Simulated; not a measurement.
# Sc₂Al: from a trial structure to a relaxed crystal

All numbers below come from DFT PBE, scalar-relativistic, plane waves, PAW. Cutoff 420 eV, Γ-centred k mesh, Gaussian smearing, no spin polarisation in the final step.

The start puts Sc₂Al on the CaCl2 structure type (Pnnm, No. 58), with Al in place of Ca, Sc in place of Cl, at a guessed volume.

```xyz
6
Lattice="5.7406 0.0000 0.0000 0.0000 5.9154 0.0000 0.0000 0.0000 3.8639" Properties=species:S:1:pos:R:3 pbc="T T T"
Sc    1.2916    4.8802    1.9319
Sc    4.1619    3.9929    0.0000
Sc    4.4490    1.0352    1.9319
Sc    1.5787    1.9225    0.0000
Al    2.8703    2.9577    1.9319
Al    0.0000    0.0000    0.0000
```

Steps on the 4×4×4 mesh (6 atoms). 12 of 17 steps are shown, and the free energy counts from the last. Trial steps that were taken back and renewals of the plane-wave basis can be among the rows.

```tsv
step	ΔF (meV/atom)	V (Å³/atom)	P (GPa)	largest force component (eV/Å)
1	650.6	21.87	17.52	0.469
2	424.3	24.88	6.09	0.282
4	303.1	26.92	-1.84	0.115
5	244.8	26.46	-2.35	0.234
7	163.0	24.28	-0.08	0.210
8	134.6	23.41	0.47	0.169
10	100.2	23.25	-0.47	0.651
11	53.8	22.57	-0.05	0.196
13	38.1	22.64	0.20	0.014
14	10.3	22.64	1.58	0.035
16	0.1	23.04	0.01	0.003
17	0.0	23.04	0.01	0.003
```

Steps on the 6×6×6 mesh (3 atoms). 5 of 5 steps are shown, and the free energy counts from the last.

| step | ΔF (meV/atom) | V (Å³/atom) | P (GPa) | largest force component (eV/Å) |
| --- | --- | --- | --- | --- |
| 1 | 5.7 | 23.04 | 0.06 | 0.082 |
| 2 | 1.4 | 22.99 | 0.08 | 0.072 |
| 3 | 0.4 | 22.89 | 0.05 | 0.016 |
| 4 | 0.0 | 22.83 | 0.14 | 0.001 |
| 5 | 0.0 | 22.83 | 0.13 | 0.001 |

A final relaxation ran on a 16×16×16 mesh. The relaxed crystal, Immm (No. 71):

```cif
data_structure
_symmetry_space_group_name_H-M 'Immm'
_symmetry_Int_Tables_number 71
_cell_length_a 3.3032
_cell_length_b 5.1897
_cell_length_c 8.0288
_cell_angle_alpha 90.000
_cell_angle_beta 90.000
_cell_angle_gamma 90.000
_cell_volume 137.63
loop_
_atom_site_label
_atom_site_type_symbol
_atom_site_symmetry_multiplicity
_atom_site_Wyckoff_symbol
_atom_site_fract_x
_atom_site_fract_y
_atom_site_fract_z
_atom_site_occupancy
Sc1 Sc 4 j 0.00000 0.50000 0.19976 1
Al1 Al 2 a 0.00000 0.00000 0.00000 1
```

- Volume per atom: 22.94 Å³
- Density: 2.82 g/cm³
- Energy over the elements: -0.07 eV/atom
- Gap on the 16×16×16 mesh: 0 eV (a metal)

Energies over the elements count from the elements' standard structures at the same level, with no empirical corrections.

The final run used a 16×16×16 mesh on its 3-atom cell and 0.10 eV smearing. The k mesh leaves about 4 meV/atom of noise in metals.

Symmetry constrained the relaxation, so the result can be a saddle point.

Cost: 6 timed runs behind this needed 1.9 s to 2.6 min of wall time each (median 10 s), on one thread of Intel Xeon Platinum 8488C (Sapphire Rapids), where recorded. For example: PBE single point (6 atoms), 5.9 s; PBE cell relaxation (3 runs, 3 to 6 atoms), 11 s to 2.6 min each. Launch command of the longest: `dft run input.yaml --threads 1 --pin off --max-ram 2560MiB --backend cpu --events-out ev --progress --plain --runs-dir out`. The times give a sense of scale, and aren't a controlled comparison. Some hosts were shared, and the program was a development build.
